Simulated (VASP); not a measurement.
Wanted: the native input for a VASP 6.6.1 run.

```
Task                   : single point
Functional             : r2SCAN
Potentials or basis    : VASP PAW PBE potentials, release 64 (La, As)
Cutoff                 : 520 eV
k mesh                 : 6 × 6 × 6
Occupations            : gaussian, width 0.01 eV
Spin                   : no spin polarisation
Dipole correction      : no
Further INCAR settings : ALGO = Normal; EDIFF = 1e-06; NBANDS = 15
```

LaAs:

```
La As
1.0
     0.00000    3.40013    3.59632
     3.40013    0.00000    3.59632
     3.40013    3.40013    0.00000
La As
1 1
Direct
  0.00000 0.00000 0.00000
  0.25000 0.25000 0.25000
```

The cell was built by a generator and needn't be a form met in nature.

The cell isn't the ideal one: uniaxial_z strain +5.8%.

These files were run (other wordings do the same):

POSCAR

```
LaAs
1.0
    0.0000000000      3.4001315626      3.5963191538
    3.4001315626      0.0000000000      3.5963191538
    3.4001315626      3.4001315626      0.0000000000
La As
1 1
Direct
    0.0000000000      0.0000000000      0.0000000000
    0.2500000000      0.2500000000      0.2500000000
```

INCAR.step1

```
SYSTEM = LaAs
PREC = Accurate ; ENCUT = 520
ISMEAR = 0 ; SIGMA = 0.01
LREAL = .False. ; LASPH = .True.
NELM = 100 ; NBANDS = 15
GGA = PE ; ALGO = Normal
EDIFF = 1E-4 ; LWAVE = .True.
LCHARG = .False.
```

INCAR.step2

```
SYSTEM = LaAs
PREC = Accurate ; ENCUT = 520
EDIFF = 1E-6 ; ISMEAR = 0
SIGMA = 0.01 ; LREAL = .False.
LASPH = .True. ; NELM = 100
ALGO = Normal ; ISIF = 2
LWAVE = .False. ; LCHARG = .True.
METAGGA = R2SCAN ; LMIXTAU = .True.
LELF = .True. ; LVHAR = .True.
NBANDS = 15 ; ISTART = 1
```

KPOINTS

```
regular mesh
0
Gamma
  6 6 6
  0 0 0
```

Potentials or basis: VASP PAW PBE potentials, release 64 (La, As).

Run with:

```sh
$ cat potpaw_PBE.64/La/POTCAR potpaw_PBE.64/As/POTCAR > POTCAR
$ cp INCAR.step1 INCAR
$ mpirun -np 1 vasp_std > vasp.out
$ cp INCAR.step2 INCAR
$ mpirun -np 1 vasp_std > vasp.out
```

Results of the run:

```
Pressure               : -2.4 GPa
Band gap on the k mesh : 1.63 eV, direct
```

Caveat: the PAW data sets were made with another functional, which shifts forces and pressure a little; spin-orbit coupling is left out, which moves the levels of the heavy elements.

It took 2.5 min on 1 thread of Intel(R) Xeon(R) Platinum 8375C CPU @ 2.90GHz (Ice Lake), with other jobs on the host, peak memory 0.27 GiB.
